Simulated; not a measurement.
Structure: YB3N4 as one 8-atom ordering (Pm) on the wurtzite lattice (it has left that coordination), at its r2SCAN minimum. Space group Pm (No. 6), monoclinic; a = 4.488 Å, b = 2.640 Å, c = 6.010 Å, β = 91.2° in the conventional setting, 8.90 Å³ an atom. B is surrounded by 3 N at 1.45–1.53 Å; B is surrounded by 3 N at 1.46–1.48 Å; B is surrounded by 4 N at 1.51–1.64 Å; Y is surrounded by 7 N at 2.23–2.70 Å; N is surrounded by 3 B at 1.45–1.61 Å and 1 Y at 2.41 Å; N is surrounded by 2 B at 1.46–1.51 Å and 2 Y at 2.32 Å; N is surrounded by 3 B at 1.53–1.64 Å and 2 Y at 2.70 Å; N is surrounded by 2 B at 1.48 Å and 2 Y at 2.23–2.56 Å.

3 runs of the program on this cell differ in the functional (and in the settings that go with it). Levels are in eV from each run's valence top; v1 is the last filled band, c1 the first empty one.

Run A, mean stress 0.0 GPa (compression positive):
```tsv
point	v2	v1	c1	c2
Γ	-1.57	-0.33	0.42	4.56
Z	-2.29	-1.87	-0.11	3.57
D	-2.24	-1.19	-0.20	3.02
```

Run B, mean stress +3.1 GPa (compression positive):
```tsv
point	v2	v1	c1	c2
Γ	-1.41	-0.35	0.40	4.21
Z	-2.09	-1.74	-0.25	3.26
D	-2.05	-1.08	-0.34	2.68
```

Run C, mean stress -2.0 GPa (compression positive):
```tsv
point	v2	v1	c1	c2
Γ	-2.04	-0.22	0.54	5.00
Z	-2.65	-2.32	0.35	4.11
D	-2.57	-1.61	0.26	3.48
```

Problem. Match the runs to PBE, r2SCAN, HSE06.

Solution. A is r2SCAN, B is PBE, C is HSE06. In order of the gap: PBE none (overlap 0.34), r2SCAN none (overlap 0.20), HSE06 0.26 eV.

The calculation is spin-unpolarised, and the structure need not be a phase that has been made.

The runs are scalar-relativistic, without spin-orbit coupling.

The stress of a hybrid is loosely converged in these runs.

Where bands overlap, v1 and c1 are numbered by the electron count and aren't everywhere filled or empty.

Overlapping bands make a metal at that level, for which these meshes are coarse; small forces, stresses and energy differences are uncertain. A small overlap in a semilocal functional can be an artefact that a hybrid or GW lifts.

The meshes of the hybrids are coarse, so their gaps aren't converged to the digits shown.

Wall time of the runs with 8 atoms in the input: PBE band structure, 6.8 s; r2SCAN single point, 11 s; r2SCAN relaxation, 57 s; HSE06 single point, 76 s; PBE relaxation, 89 s. They ran on 4 threads of Arm Neoverse V2. Launch command: `dft run input.yaml --threads 4 --pin off --max-ram 6451MiB --backend cpu --events-out ev --progress --plain --runs-dir out`. Each time covers all that its run computed. The hosts were shared with other jobs. The program was a development build.
